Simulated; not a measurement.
Trial structure of InAs, not yet relaxed:

```cif
data_structure
_symmetry_space_group_name_H-M 'P6_3/mmc'
_symmetry_Int_Tables_number 194
_cell_length_a 4.1281
_cell_length_b 4.1281
_cell_length_c 5.5397
_cell_angle_alpha 90.000
_cell_angle_beta 90.000
_cell_angle_gamma 120.000
_cell_volume 81.76
loop_
_atom_site_label
_atom_site_type_symbol
_atom_site_symmetry_multiplicity
_atom_site_Wyckoff_symbol
_atom_site_fract_x
_atom_site_fract_y
_atom_site_fract_z
_atom_site_occupancy
In1 In 2 c 0.33333 0.66667 0.25000 1
As1 As 2 a 0.00000 0.00000 0.00000 1
```

Level of theory: DFT PBE, scalar-relativistic, plane waves, PAW. Plane waves to 420 eV, a k mesh through Γ of 6×6×4 on the computed 4-atom cell and Gaussian smearing (0.10 eV); no spin polarisation.

Energies over the elements count from the elements' standard structures at the same level, with no fitted energy shifts.

Problem. How far from equilibrium is it?

Solution. The pressure is 19.3 GPa (the mean over three directions, positive in compression), the largest force is 0.00 eV/Å (symmetry fixes the atoms), and the energy is +0.27 eV/atom against the elements. The shortest distance is 2.76 Å.

Problem. How much does it gain on relaxing, and where does it end?

Solution. Relaxing gains about 0.25 eV/atom (the start's value is from the coarse mesh, so the gain is rough) in 12 ionic steps and ends at +0.02 eV/atom on the finer mesh. The symmetry stays P6_3/mmc (No. 194). The end has the anti-nickel arsenide type. The volume per atom grows by 23.2 %, from 20.4 to 25.2 Å³. The shortest distance goes from 2.76 Å (In–As) to 2.94 Å (In–As). The ratio c/a of the conventional cell changes by a factor of 1.12. Conventional cell: a = 4.266 Å, c = 6.389 Å. Around In lie 6 As at 2.94 Å; As has 6 In at 2.94 Å and 2 As at 3.19 Å.

The last run used a 12×12×8 mesh (in the run's order of axes) for its 4-atom cell and Gaussian smearing of 0.10 eV. For metals, differences of a few meV/atom aren't resolved. The reference form of As is held partly by dispersion forces, which this level lacks. The relaxation can't lower the symmetry of the start. A structure relaxed within its symmetry needn't be a true minimum.

Wall times with 4 atoms in the input, where recorded: PBE single point, 3.7 s; PBE cell relaxation (2 runs), 27 s to 1.9 min each. They ran on one thread of Arm Neoverse V1. Launch command: `dft run input.yaml --threads 1 --pin off --max-ram 2560MiB --backend cpu --events-out ev --progress --plain --runs-dir out`. This isn't a like-for-like benchmark. The hosts were shared with other jobs. The program was a development build.
